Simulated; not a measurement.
**MoSe2 (3R-MoS2 type): G0W0 against its settings**

MoSe2 in the 3R-MoS2 structure, relaxed with r2SCAN+rVV10; one-shot G0W0 without spin-orbit coupling. No spin polarisation. The prototype was imposed, so other structures may be more stable.

```xyz
3
Lattice="1.6542 0.9550 6.5331 -1.6542 0.9550 6.5331 0.0000 -1.9101 6.5331" Properties=species:S:1:pos:R:3 pbc="T T T"
Mo    0.0000    0.0000   -0.0004
Se    0.0000    0.0000    8.1892
Se    0.0000    0.0000    4.8775
```

Gaps are read over the mesh points alone. G0W0 here is at a finite number of bands, screening cutoff and k mesh, not at the basis limit.
```
start       potentials      frequency model   mesh  empty bands  screening cutoff (eV)  Kohn-Sham gap (eV)  G0W0 gap (eV)       rough cost
  PBE              PAW  contour deformation  4×4×4          100                     80                1.17           1.51   4 core-minutes
  PBE              PAW  contour deformation  4×4×4          232                    140                1.17           1.55  12 core-minutes
  PBE              PAW  contour deformation  4×4×4          427                    210                1.17           1.57  40 core-minutes
  PBE              PAW  contour deformation  6×6×6          100                     80                0.94           1.17  30 core-minutes
  PBE              PAW     Godby-Needs pole  4×4×4          232                    140                1.17           1.59  10 core-minutes
  PBE  norm-conserving  contour deformation  4×4×4          232                    140                1.17           1.54  30 core-minutes
```

The quasiparticle gap on this mesh is 1.57 eV (T to Γ–L (0.50 of the way from Γ)), against 1.17 eV from PBE: +0.40 eV. Renormalisation factors Z lie between 0.70 and 0.76.

Raising bands and cutoff together moves the gap by +0.04 eV (80 to 140 eV), then +0.02 eV (140 to 210 eV); the last step is small, which bounds nothing strictly. A 6×6×6 mesh in place of 4×4×4 changes the opening over PBE by -0.11 eV (the gap on the mesh by -0.34 eV, the PBE gap by -0.23 eV). The Godby-Needs plasmon pole differs from contour deformation by +0.04 eV. Norm-conserving potentials (wave cutoff 1170 eV against 420 eV) shift the quasiparticle gap by -0.01 eV and the PBE gap by 0.00 eV.
